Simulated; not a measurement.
All numbers below come from an electronic-structure code, DFT PBE, scalar-relativistic, plane waves, PAW. Settings: cutoff 420 eV, Γ-centred meshes spaced at most about 0.3 Å⁻¹, and about 0.25 Å⁻¹ or finer for metals (2π included), Gaussian smearing. No spin polarisation.

Each guess is relaxed in cell and atoms at zero pressure, on a coarse mesh first where it starts far from rest and then on a converged one. The steps can't lower the symmetry of the start, but it can rise. Energies are static (0 K, no zero-point motion).

Two unrelaxed guesses for Lu₂SiF₃:

Guess 1.

```xyz
6
Lattice="5.9661 0.0000 0.0000 -2.9830 5.1668 0.0000 0.0000 0.0000 3.1032" Properties=species:S:1:pos:R:3 pbc="T T T"
Lu    0.0000    3.4445    1.5516
Lu    2.9831    1.7222    1.5516
Si    0.0000    0.0000    1.5516
F     1.4915    2.5834    0.0000
F     2.9830    0.0000    0.0000
F    -1.4915    2.5834    0.0000
```

Guess 2.

```xyz
6
Lattice="5.1508 0.0000 0.0000 -2.5754 4.4607 0.0000 0.0000 0.0000 4.2295" Properties=species:S:1:pos:R:3 pbc="T T T"
Lu    0.0000    2.9738    0.0000
Lu    2.5754    1.4869    0.0000
Si    0.0000    0.0000    0.0000
F     2.5754    0.0000    2.1148
F    -1.2877    2.2304    2.1148
F     1.2877    2.2304    2.1148
```

Task: Which guess leads to the lower structure, and by how much?

Result: Both fall into one structure. Guess 1: P6/mmm at 15.9 Å³/atom → P6/mmm at 15.2 Å³/atom; Guess 2: P6/mmm at 16.2 Å³/atom → P6/mmm at 15.2 Å³/atom. Conventional cell: a = 5.418 Å, c = 3.580 Å. Lu has 6 F at 2.38 Å, 3 Lu at 3.13 Å and 3 Si at 3.13 Å; around Si lie 6 Lu at 3.13 Å, 12 F at 3.25 Å and 2 Si at 3.58 Å; around F lie 4 Lu at 2.38 Å, 4 F at 2.71 Å and 4 Si at 3.25 Å.

```cif
data_structure
_symmetry_space_group_name_H-M 'P6/mmm'
_symmetry_Int_Tables_number 191
_cell_length_a 5.4177
_cell_length_b 5.4177
_cell_length_c 3.5796
_cell_angle_alpha 90.000
_cell_angle_beta 90.000
_cell_angle_gamma 120.000
_cell_volume 90.99
loop_
_atom_site_label
_atom_site_type_symbol
_atom_site_symmetry_multiplicity
_atom_site_Wyckoff_symbol
_atom_site_fract_x
_atom_site_fract_y
_atom_site_fract_z
_atom_site_occupancy
Lu1 Lu 2 d 0.33333 0.66667 0.50000 1
Si1 Si 1 b 0.00000 0.00000 0.50000 1
F1 F 3 f 0.50000 0.50000 0.00000 1
```

Ends held by symmetry can be saddle points. An odd number of electrons in the primitive cell allows no gap without spin; a larger cell or a magnetic state could open one.
